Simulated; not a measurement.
Structure search for Zr3ZnN3

Method: DFT PBE, scalar-relativistic, plane waves, PAW. Settings: cutoff 420 eV, Γ-centred meshes spaced at most about 0.3 Å⁻¹, and about 0.25 Å⁻¹ or finer for metals (2π included), Gaussian smearing. No spin polarisation.

Energies over the elements count from the elements' standard structures at the same level (N₂ as a molecule), with no fitted energy shifts.

These are static total energies at zero pressure. The comparison covers the computed candidates alone. A magnetic state wasn't ruled out in cells without spin, among them P4/mmm, R3m.

Invented guesses were relaxed alike, and ends that match in structure were merged. ΔE counts from the first row. Coordination counts N atoms around Zn and Zr (those within 1.25 times the shortest such distance or 1.15 times the sum of covalent radii; a plus sign parts nearer from farther groups; the shortest distance is added where it is long for a bond; a slash parts the counts of unlike sites). The ends were matched against large subsets of the Crystallography Open Database and the Materials Project, so a missing match doesn't prove that a structure is unreported.

| # | reached from | type and space group | atoms | Å³/atom | coordination | ΔE (meV/atom) | gap on mesh (eV) | in databases |
| --- | --- | --- | --- | --- | --- | --- | --- | --- |
| 1 | a cell proposed by chemical analogy | P4/mmm (No. 123) | 7 | 13.0 | Zr 5/6, Zn 2 | 0 | 0.00 | no match |
| 2 | a cell proposed by chemical analogy | R3m (No. 160) | 7 | 13.2 | Zr 3/6, Zn 3 from 2.3 Å | 63 | 0.00 | no match |
| 3 | a cell proposed by chemical analogy | P6_3/m (No. 176) | 14 | 13.4 | Zr 4+1, Zn 3 | 264 | 0.00 | no match |

The lowest: Space group P4/mmm (No. 123), tetragonal, a = 3.199 Å, c = 8.911 Å. Around Zr on a site of symmetry 4/mmm lie 6 N at 2.20–2.26 Å and 12 Zr at 3.20–3.34 Å; Zr on a site of symmetry 4mm is surrounded by 4 N at 2.28 Å, 1 N at 2.45 Å, 4 Zn at 3.02 Å and 8 Zr at 3.20–3.34 Å; Zn is surrounded by 2 N at 2.25 Å and 8 Zr at 3.02 Å; N on a site of symmetry 4mm has 5 Zr at 2.20–2.28 Å and 1 Zn at 2.25 Å; N on a site of symmetry 4/mmm has 4 Zr at 2.26 Å and 2 Zr at 2.45 Å. Its energy over the elements is −1.29 eV/atom. A negative formation energy is needed for stability but isn't enough: competing phases decide. An observed structure of this formula, if there is one, may be missing.

```
Zr Zn N
1.0
     3.19904    0.00000    0.00000
     0.00000    3.19904    0.00000
     0.00000    0.00000    8.91070
Zr Zn N
3 1 3
Direct
  0.00000 0.00000 0.50000
  0.50000 0.50000 0.77516
  0.50000 0.50000 0.22484
  0.00000 0.00000 0.00000
  0.00000 0.00000 0.74709
  0.00000 0.00000 0.25291
  0.50000 0.50000 0.50000
```

The second: Space group R3m (No. 160), trigonal, a = 3.230 Å, c = 30.571 Å. Around Zr on its first site lie 6 N at 2.23–2.29 Å and 3 Zn at 3.15 Å; Zr on its second site has 3 N at 2.27 Å, 3 Zn at 2.99 Å and 9 Zr at 3.21–3.23 Å; Zn has 3 N at 2.28 Å and 6 Zr at 2.99–3.15 Å; N on its first site is surrounded by 6 Zr at 2.29–2.31 Å; 3 more sites not described. Counting N atoms around Zn and Zr, the first has Zr 5/6, Zn 2 and the second has Zr 3/6, Zn 3 from 2.3 Å. Cells relaxed within their symmetry can be saddle points.

```cif
data_structure
_symmetry_space_group_name_H-M 'R3m:H'
_symmetry_Int_Tables_number 160
_cell_length_a 3.2301
_cell_length_b 3.2301
_cell_length_c 30.5714
_cell_angle_alpha 90.000
_cell_angle_beta 90.000
_cell_angle_gamma 120.000
_cell_volume 276.24
loop_
_atom_site_label
_atom_site_type_symbol
_atom_site_symmetry_multiplicity
_atom_site_Wyckoff_symbol
_atom_site_fract_x
_atom_site_fract_y
_atom_site_fract_z
_atom_site_occupancy
Zr1 Zr 3 a 0.66667 0.33333 0.08014 1
Zr2 Zr 3 a 0.00000 0.00000 0.25391 1
Zr3 Zr 3 a 0.33333 0.66667 0.16844 1
Zn1 Zn 3 a 0.66667 0.33333 0.33037 1
N1 N 3 a 0.00000 0.00000 0.12388 1
N2 N 3 a 0.33333 0.66667 0.03997 1
N3 N 3 a 0.66667 0.33333 0.21162 1
```

Some types were kept out of the candidates beforehand, so the set may lack a known form.
